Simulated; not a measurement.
**Two runs on LiCl**

The cell was built from the rocksalt type and relaxed in the same program; it needn't be a known or the stable phase. The listed cell was then made from it by scaling, straining or moving an atom.

First run: DFT, LDA, PAW with the program's default frozen-core files, scalar-relativistic.

Command: `dft run input.yaml --threads 1 --pin off --max-ram 2048MiB --backend cpu --events-out ev --progress --plain --runs-dir out` The run took 4 s on 1 thread of AMD EPYC 7R43 64-Core Processor (Zen 3), on a shared host, peak memory 0.38 GiB.

```yaml
crystal:
  lattice:
    - [0.0, 2.5400472488, 2.5400472488]
    - [2.5400472488, 0.0, 2.5400472488]
    - [2.5400472488, 2.5400472488, 0.0]
  atoms:
    - { symbol: Li, position: [0.0, 0.0, 0.0] }
    - { symbol: Cl, position: [0.5, 0.5, 0.5] }
kpoints:
  mp_grid: { grid: [14, 14, 14] }
scf:
  occupations: { method: fermi_dirac, width: 0.05 }
hamiltonian:
  xc: lda
  pseudopotentials: { kind: paw }
output:
  forces: true
  stress: true
  eigenvalues: true
  efg: { contact_densities: true }
```

Result: converged; pressure -2.43 GPa; gap on the k mesh 6.15 eV; 6 SCF iterations.

The input is then changed:

```diff
@@ -8,5 +8,5 @@
     - { symbol: Cl, position: [0.5, 0.5, 0.5] }
 kpoints:
-  mp_grid: { grid: [14, 14, 14] }
+  mp_grid: { grid: [5, 5, 5] }
 scf:
   occupations: { method: fermi_dirac, width: 0.05 }
@@ -19,3 +19,7 @@
   eigenvalues: true
   efg: { contact_densities: true }
+  write_density: true
+  write_potential: true
+  elf: true
+  volumetric_format: npy
```

Task: Predict the outcome of the changed run.

Result: It converged; energy at zero smearing +0.7 meV/atom from the first run; pressure -2.40 GPa; gap on the k mesh 6.16 eV (the mesh can miss the band edges); 6 SCF iterations.
